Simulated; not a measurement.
## YbH$_{2}$, one cell by several methods

```xyz
3
Lattice="3.5711 0.0000 0.0000 -1.7856 3.0927 0.0000 0.0000 0.0000 3.9322" Properties=species:S:1:pos:R:3 pbc="T T T"
Yb    0.0000    0.0000    0.0000
H     0.0000    2.0618    0.9052
H     1.7856    1.0309    3.0270
```

Atom numbers follow the list: Yb1, H2, H3.

The structure comes from a relaxation in the same program, started in the CdI2 type, and has space group P-3m1. Whether it is a known phase or the ground state wasn't checked.

Where the f shell is localised, expect the real compound to differ from this run without U.

No spin–orbit coupling, which matters for the heavy atoms here.

Levels of theory: DFT, PBE, PAW with the program's default frozen-core files, scalar-relativistic; DFT, PBE, all-electron PAW with datasets made for the crystal, scalar-relativistic; DFT, PBE, all-electron LAPW, scalar-relativistic.

For PAW: a Γ-centred 11×11×6 k mesh, Fermi–Dirac smearing of 0.05 eV, cutoff 420 eV, no spin polarisation. The crystal-made all-electron datasets (AE datasets) take a cutoff of 300 eV at this cell. LAPW targets a basis error of 1 meV/atom. The runs share mesh, smearing and spin set-up. Plane-wave (PAW) pressures include the program's estimate of the Pulay term.

Stress and pressure are positive in compression.

Spin–orbit coupling is left out, which moves gradients at and beside heavy atoms by some per cent and at worst by a factor of two.

In a metal, gradients converge slowly with the k mesh: the values move by tens of per cent from one mesh to another, at times in sign, so only the comparison on one mesh counts.

Levels count from the Fermi level.

| quantity | PAW | AE datasets | LAPW |
| --- | --- | --- | --- |
| pressure (GPa) | 0.00 | 0.01 | 0.00 |
| highest filled level at H (eV) | -0.278 | -0.279 | -0.279 |
| lowest empty level at H (eV) | 0.972 | 0.973 | 0.973 |
| highest filled level at K (eV) | -0.305 | -0.305 | -0.305 |
| lowest empty level at K (eV) | 0.448 | 0.451 | 0.451 |
| highest filled level at Γ (eV) | -0.273 | -0.272 | -0.272 |
| lowest empty level at Γ (eV) | 0.241 | 0.243 | 0.243 |
| field gradient Vzz at Yb1 (10²¹ V/m²) | 26.57 | 26.71 | – |

PAW's pressure differs from the LAPW value by about 0.01 GPa or less.

Time and hardware: 3 timed runs behind this (inputs of 3 atoms) took 13 to 21 s of wall time each, on one thread (processor not recorded). The program was a development build.
